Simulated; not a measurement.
## What a trial cell of TeS2 relaxes into

Computed with an electronic-structure code, DFT r2SCAN, scalar-relativistic, plane waves, PAW. Cutoff 500 eV, Γ-centred k mesh, Gaussian smearing, no spin polarisation in the final step.

TeS2 was placed on the fluorite structure type (Fm-3m, No. 225), with Te in place of Ca, S in place of F, at a guessed volume.

```yaml
crystal:
  lattice:
    - [0.00000, 3.32325, 3.32325]
    - [3.32325, 0.00000, 3.32325]
    - [3.32325, 3.32325, 0.00000]
  atoms:
    - { symbol: Te, position: [0.00000, 0.00000, 0.00000] }
    - { symbol: S, position: [0.25000, 0.25000, 0.25000] }
    - { symbol: S, position: [0.75000, 0.75000, 0.75000] }
```

Steps on the 12×12×12 mesh (3 atoms). 4 of 5 steps are shown, and the free energy counts from the last. Trial steps that were taken back and renewals of the plane-wave basis can be among the rows.

| step | ΔF (meV/atom) | V (Å³/atom) | P (GPa) |
| --- | --- | --- | --- |
| 1 | 15.0 | 24.47 | -3.49 |
| 2 | 5.6 | 22.39 | 2.53 |
| 3 | -0.1 | 23.22 | -0.21 |
| 5 | 0.0 | 23.16 | -0.01 |

A final relaxation ran on a 12×12×12 mesh. The relaxed crystal, Fm-3m (No. 225):

Space group Fm-3m (No. 225). a = 6.525 Å, b = 6.525 Å, c = 6.525 Å, α = 90.00°, β = 90.00°, γ = 90.00°
```csv
atom,site,symmetry,x,y,z
Te,4a,m-3m,0.0000,0.0000,0.0000
S,8c,-43m,0.2500,0.7500,0.7500
```

- Volume per atom: 23.16 Å³
- Density: 4.58 g/cm³
- Energy over the elements: 0.47 eV/atom
- Gap on the 12×12×12 mesh: 0 eV (a metal)

Energies over the elements count from the elements' standard structures at the same level, with no empirical corrections.

The final run used a 12×12×12 mesh on its 3-atom cell and 0.10 eV smearing. The k mesh leaves about 4 meV/atom of noise in metals. Spin–orbit coupling is left out.

A structure relaxed within its symmetry needn't be a true minimum.

Cost: 2 runs of about 1.4 core-minutes in all, on Arm Neoverse V1 (shared hosts).